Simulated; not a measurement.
Computed with an electronic-structure code, DFT PBE+D3(BJ), scalar-relativistic, plane waves, PAW. All cells share a 420 eV cutoff and Γ-centred k meshes spaced at most about 0.3 Å⁻¹ (about 0.25 or finer for metals, 2π included). Collinear spin in cells that started with moments and kept them past the coarse steps, no spin elsewhere.

All energies are static (0 K, no zero-point motion).

Two forms of HClF2 were relaxed alike.

1. (site moments H 0.4 μB)

```yaml
crystal:
  lattice:
    - [4.19624, 0.00000, 0.00000]
    - [0.00000, 4.19624, 0.00000]
    - [0.00000, 0.00000, 3.68957]
  atoms:
    - { symbol: H, position: [0.50000, 0.50000, 0.50000] }
    - { symbol: Cl, position: [0.00000, 0.00000, 0.50000] }
    - { symbol: F, position: [0.50000, 0.00000, 0.50000] }
    - { symbol: F, position: [0.00000, 0.50000, 0.50000] }
```

2. (no spin)

```yaml
crystal:
  lattice:
    - [2.98510, 0.00000, 0.00000]
    - [-1.49255, 2.58518, 0.00000]
    - [0.00000, 0.00000, 5.99212]
  atoms:
    - { symbol: H, position: [0.00000, 0.00000, 0.50000] }
    - { symbol: Cl, position: [0.66667, 0.33333, 0.00000] }
    - { symbol: F, position: [0.66667, 0.33333, 0.31478] }
    - { symbol: F, position: [0.66667, 0.33333, 0.68522] }
```

Task: Which is lower in energy, and by how much?

Result: Cell 2 is lower, by 282 meV/atom. Cell 1 has space group P4/mmm (No. 123), 16.2 Å³/atom and no gap on its mesh; cell 2 has space group P-6m2 (No. 187), 11.6 Å³/atom and no gap. Counting F atoms around Cl and H (those within 1.25 times the shortest such distance or 1.15 times the sum of covalent radii; the shortest distance is added where it is long for a bond), cell 1 has H 4 from 2.1 Å, Cl 4 from 2.1 Å and cell 2 has H 6 from 2.0 Å, Cl 2 from 1.9 Å. Their magnetic states differ too. Both come from invented guesses. A third cell relaxed alike, in P6/mmm, lies 0.73 eV/atom below the lower of the two.

With hydrogen, zero-point motion can shift such differences by 10 meV/atom or more. Another magnetic order may lie lower. Cells relaxed within their symmetry can be saddle points.

Timing: 3 of the runs behind this (PBE+D3(BJ) cell relaxation; inputs of 4 atoms) took 48 s to 7.1 min of wall time each, on one thread of Arm Neoverse V2. Launch command: `dft run input.yaml --threads 1 --pin off --max-ram 2560MiB --backend cpu --events-out ev --progress --plain --runs-dir out`. The hosts were shared with other jobs. The program was a development build.
